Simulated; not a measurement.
Method: DFT PBE, scalar-relativistic, plane waves, PAW. All cells share a 420 eV cutoff and Γ-centred k meshes spaced at most about 0.3 Å⁻¹ (about 0.25 or finer for metals, 2π included). No spin polarisation.

Each guess is relaxed in cell and atoms at zero pressure, on a coarse mesh first where it starts far from rest and then on a converged one. The steps can't lower the symmetry of the start, but it can rise. Energies are static (0 K, no zero-point motion).

Two unrelaxed guesses for Hf2SnS3:

A.

```
CELL_PARAMETERS angstrom
4.28522 0.00000 0.00000
-2.14261 3.71111 0.00000
0.00000 0.00000 8.45914
ATOMIC_POSITIONS crystal
Hf 0.33333 0.66667 0.75201
Hf 0.33333 0.66667 0.24799
Sn 0.66667 0.33333 0.50000
S 0.66667 0.33333 0.00000
S 0.00000 0.00000 0.50000
S 0.00000 0.00000 0.00000
```

B.

```
CELL_PARAMETERS angstrom
4.92460 0.00000 0.00000
-2.46230 4.26483 0.00000
0.00000 0.00000 7.20692
ATOMIC_POSITIONS crystal
Hf 0.33333 0.66667 0.50000
Hf 0.66667 0.33333 0.50000
Sn 0.00000 0.00000 0.50000
S 0.33333 0.66667 0.00000
S 0.66667 0.33333 0.00000
S 0.00000 0.00000 0.00000
```

Question: Which guess leads to the lower structure, and by how much?

Answer: A ends lower, by 28 meV/atom. A: P-6m2 at 22.4 Å³/atom → P-6m2 at 19.0 Å³/atom; B: P6/mmm at 25.2 Å³/atom → P6/mmm at 23.5 Å³/atom. Counting S atoms around Hf and Sn (those within 1.25 times the shortest such distance or 1.15 times the sum of covalent radii, 1.27 where that leaves under three; a plus sign parts nearer from farther groups), the end of A has Hf 9, Sn 3+2 and the end of B has Hf 2, Sn 2. End of A. Conventional cell: a = 4.637 Å, c = 6.138 Å. Hf is surrounded by 1 Hf at 2.94 Å, 9 S at 3.05–3.12 Å, 3 Sn at 3.12 Å and 1 Hf at 3.20 Å; Sn has 3 S at 2.68 Å, 2 S at 3.07 Å and 6 Hf at 3.12 Å; S on its first site is surrounded by 3 S at 2.68 Å, 6 Hf at 3.05 Å and 2 Sn at 3.07 Å; 2 more sites not described. End of B. Conventional cell: a = 5.759 Å, c = 4.905 Å. Hf has 2 S at 2.45 Å, 3 Hf at 3.33 Å and 3 Sn at 3.33 Å; Sn has 2 S at 2.45 Å and 6 Hf at 3.33 Å; S on a site of symmetry -6m2 has 2 Hf at 2.45 Å; 1 more site not described.

Ends held by symmetry can be saddle points. Neither end is the lowest form computed: that has space group P6/mmm (No. 191) and lies 0.88 eV/atom below the better end. For metals, differences of a few meV/atom aren't resolved. These runs have no spin–orbit coupling, which can matter for Hf. Some candidate types were left out of the draw beforehand, so a known form may be missing.
